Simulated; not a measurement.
All numbers below come from DFT PBE, scalar-relativistic, plane waves, PAW. All cells share a 420 eV cutoff and Γ-centred k meshes spaced at most about 0.3 Å⁻¹ (about 0.25 or finer for metals, 2π included). No spin polarisation.

All energies are static (0 K, no zero-point motion).

Question: Which of these relaxed structures of Sb2Te3O2 is the lowest in energy?
A.

```xyz
7
Lattice="3.8184 0.0000 0.0000 0.0000 3.8184 0.0000 0.0000 0.0000 11.3992" Properties=species:S:1:pos:R:3 pbc="T T T"
Sb    1.9092    0.0000   10.1402
Sb    0.0000    1.9092    1.2591
Te    1.9092    0.0000    3.2214
Te    0.0000    0.0000    5.6996
Te    0.0000    1.9092    8.1778
O     0.0000    0.0000    0.0000
O     1.9092    1.9092    0.0000
```

B.

```xyz
7
Lattice="4.0205 0.0000 0.0000 -2.0103 3.4819 0.0000 0.0000 0.0000 11.7169" Properties=species:S:1:pos:R:3 pbc="T T T"
Sb    0.0000    2.3213    0.0821
Sb    2.0103    1.1606    2.9055
Te    0.0000    0.0000    5.0702
Te    0.0000    0.0000    9.5315
Te    0.0000    2.3213    7.3357
O     0.0000    2.3213    2.1887
O     2.0103    1.1606    0.7139
```

C.

```xyz
7
Lattice="2.8507 -5.9199 0.0000 2.8507 5.9199 0.0000 -2.2391 0.0000 6.9470" Properties=species:S:1:pos:R:3 pbc="T T T"
Sb    2.1768    1.9217    4.9167
Sb    2.1768   -1.9217    4.9167
Te    1.9603    3.4678    2.2166
Te    1.9603   -3.4678    2.2166
Te    4.8138    0.0000    0.2567
O     0.5088   -2.6224    5.7163
O     0.5088    2.6224    5.7163
```

Answer: C. The next of these, A, lies 62 meV/atom higher. Forms: C Cm; A P-4m2; B P3m1. Counting Sb or Te atoms around O (for each partner element, those within 1.25 times its shortest distance or 1.15 times the sum of covalent radii, where it is the nearest in units of that sum or under 1.3; a plus sign parts groups by distance over the sum of covalent radii; a slash parts the counts of unlike sites): C has O 2; A has O 4; B has O 1+3/4. C holds Te–Te nets (shortest 3.03 Å) (bonds between like non-metal atoms; other contacts aren't counted). All come from invented guesses.

These runs have no spin–orbit coupling, which can matter for Sb and Te. Cells relaxed within their symmetry can be saddle points. Some candidate types were left out of the draw beforehand, so a known form may be missing.
